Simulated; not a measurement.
## Is this structure of BeHO₂ stable?

Atoms and cell were relaxed at zero pressure (3.2 % in volume from the start). The relaxed cell:

```
CELL_PARAMETERS angstrom
4.61485 0.00000 0.00000
0.00000 4.53250 0.00000
0.00000 0.00000 2.67797
ATOMIC_POSITIONS crystal
O 0.53188 0.87920 0.00000
O 0.03188 0.12080 0.50000
H 0.32705 0.93822 0.00000
H 0.82705 0.06178 0.50000
Be 0.09922 0.40151 0.00000
Be 0.59922 0.59849 0.50000
O 0.45585 0.42463 0.00000
O 0.95585 0.57537 0.50000
```

Space group Pmn2_1 (No. 31); conventional cell a = 2.678 Å, b = 4.533 Å, c = 4.615 Å, α = 90.00°, β = 90.00°, γ = 90.00°.

Computed with plane-wave PAW DFT: PBE, 420 eV cutoff, 4×5×7 Γ-centred mesh, fermi-dirac occupations of width 0.100 eV. Spin: none; no U, no spin-orbit coupling.

Q: What is its formation energy?

A: -1.286 eV an atom at 0 K against the elements' lowest computed crystals and the free molecules of gases, with no empirical correction.

Q: Does it lie on the convex hull?

A: Among the phases that we computed and relaxed alike, the lowest mixture with other formulas is 12 % O$_{2}$ + 50 % BeO + 38 % H₂O (shares of atoms). The cell lies 474 meV an atom above it, so it would gain by splitting into them.

The start was: a known structure type with other elements put in, at an estimated volume. An invented cell need not be a known compound.

Caveats: differences under 20 meV an atom lie within the error of meshes and cutoff; the relaxation keeps the start's symmetry, so a distorted cell may lie lower; a metal without spin among anions, where moments or a distortion may lower the energy; the k mesh is coarse if the cell is a metal; zero-point energy is left out, some tens of meV an atom in hydrides, and rivals outside our set may lie lower; no dispersion correction, which matters between weakly bound layers.

The run behind this (8 atoms in its input) took 2 min of wall time on 2 threads of Intel Xeon Platinum 8375C (Ice Lake), with a peak memory of 0.44 GiB. The command was `dft run input.yaml --threads 2 --pin off --max-ram 2560MiB --backend cpu --events-out ev --progress --plain --runs-dir out`. The host was shared, so the time is rough. The program was a development build.
